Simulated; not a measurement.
## GdBr3 (BiF3-type structure)

The computed numbers are results of PBE+U (U_eff = 6 eV on Gd 4f), scalar-relativistic (collinear spin) in a plane-wave PAW code at 420 eV, 6×6×6 k-mesh, Gaussian smearing of 0.05 eV; PAW files: the program's generated set soft_2.

```cif
data_structure
_symmetry_space_group_name_H-M 'P 1'
_symmetry_Int_Tables_number 1
_cell_length_a 5.2573
_cell_length_b 5.2573
_cell_length_c 5.2573
_cell_angle_alpha 60.000
_cell_angle_beta 60.000
_cell_angle_gamma 60.000
_cell_volume 102.75
loop_
_atom_site_label
_atom_site_type_symbol
_atom_site_fract_x
_atom_site_fract_y
_atom_site_fract_z
_atom_site_occupancy
Gd1 Gd 0.00000 0.00000 0.00000 1
Br1 Br 0.50000 0.50000 0.50000 1
Br2 Br 0.25000 0.25000 0.25000 1
Br3 Br 0.75000 0.75000 0.75000 1
```

The start was a prototype's sites filled with these elements. The Crystallography Open Database lists the compound in space group C2/m, so this is a trial structure.

The geometry is fixed. Moments are started on Gd in several ways. q is the propagation vector of an order in a doubled cell, in units of this cell's reciprocal vectors; doubled cells take an equivalent mesh or are counted from a ferromagnetic run in the same cell, unless said otherwise. Energies count from the first row, the state in which the cell was relaxed.

The starts:
- ferromagnetic
- no spin polarisation
- antiparallel, q = (0, 0, 1/2)
- antiparallel, q = (0, 1/2, 1/2)

(1) Which start ends lowest?

Answer:

(1) None is resolved: all magnetic starts end within 0.3 meV/atom of each other.

| start | largest typed moment (μB) | ΔE (meV/atom) | gap on the mesh (eV) | P (GPa) | final spin moments (μB) |
| --- | --- | --- | --- | --- | --- |
| ferromagnetic | 7.76* | 0.0 | 1.36 | 0.0 | Gd 7.06 |
| no spin polarisation | 0.00 | 2703.6 | metal | 0.7 | none |
| antiparallel, q = (0, 0, 1/2) | 7.00* | 0.2 | 1.65 | 0.0 | Gd 7.05, -7.05 |
| antiparallel, q = (0, 1/2, 1/2) | 7.00* | 0.3 | 1.53 | 0.0 | Gd 7.05, -7.05 |

A star marks runs that didn't start from the typed moments alone: they went on from the state of an earlier run.

The row without spin polarisation prices the pairing of the open shell's electrons, in one of several fillings that the shell can take under U, not a magnetic ordering energy.

Only orders that fit these small cells were tried, so the real crystal's order may be another.

Hund's first rule gives Gd³⁺ with 7 f electrons 7 unpaired spins, a spin moment of 7 μB; the run has 7.06 μB on Gd (atomic spheres) and 7.03 f electrons on orthogonalised orbitals. The moment is close to the ion's, so in this run the shell is localised and nearly fully polarised.

Spin–orbit coupling, which matters for such heavy elements, is left out. Site moments are of spin, integrated over atomic spheres. A displaced or strained copy of the relaxed cell lay 1.1 meV/atom lower, so the structure isn't a true minimum at this level.

Run times: 7 of the runs behind this (inputs of 4 to 8 atoms) needed 3.7 to 27 s of wall time each (median 14 s), on 2 threads of Arm Neoverse V2. Launch command: `dft run input.yaml --threads 2 --pin off --max-ram 2662MiB --backend cpu --events-out ev --progress --plain --runs-dir out`. The hosts were shared with other jobs. The program was a development build.
